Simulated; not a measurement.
Level of theory: DFT PBE, scalar-relativistic, plane waves, PAW. All cells share a 420 eV cutoff and Γ-centred k meshes spaced at most about 0.3 Å⁻¹ (about 0.25 or finer for metals, 2π included). No spin polarisation.

All energies are static (0 K, no zero-point motion).

Two forms of Cu₃Mo₂ were relaxed alike.

A.

```xyz
5
Lattice="-1.5849 1.5849 6.9346 1.5849 -1.5849 6.9346 1.5849 1.5849 -6.9346" Properties=species:S:1:pos:R:3 pbc="T T T"
Cu    0.0000    0.0000    8.1762
Cu    0.0000    0.0000    0.0000
Cu    0.0000    0.0000    5.6929
Mo    0.0000    0.0000    2.8120
Mo    0.0000    0.0000   11.0571
```

B.

```xyz
10
Lattice="1.5955 -2.0988 0.0000 1.5955 2.0988 0.0000 0.0000 0.0000 20.5492" Properties=species:S:1:pos:R:3 pbc="T T T"
Cu    1.5955    1.0494    0.9426
Cu    1.5955   -1.0494    2.8300
Cu    1.5955    1.0494    4.7339
Cu    1.5955   -1.0494   19.6066
Cu    1.5955   -1.0494   15.8153
Cu    1.5955    1.0494   17.7193
Mo    1.5955    1.0494    9.1273
Mo    1.5955   -1.0494    6.8545
Mo    1.5955   -1.0494   11.4220
Mo    1.5955    1.0494   13.6947
```

Problem. Which form is favoured at zero pressure, and by what margin per atom?

Solution. B is lower, by 130 meV/atom. A has space group I4/mmm (No. 139), 13.9 Å³/atom and no gap on its mesh; B has Cu and Mo ordered on bcc sites, space group Cmme (No. 67), 13.8 Å³/atom and no gap. Counting all near atoms (those within 1.25 times the shortest distance at each site; a plus sign parts nearer from farther groups; a slash parts the counts of unlike sites), A has Cu 10/10+4, Mo 10+4 and B has Cu 12, Mo 14/8+6. Even the lower one lies +0.11 eV/atom against the reference forms of the elements (uncorrected), so neither is stable at this level. Both come from invented guesses.

Cells relaxed within their symmetry can be saddle points.
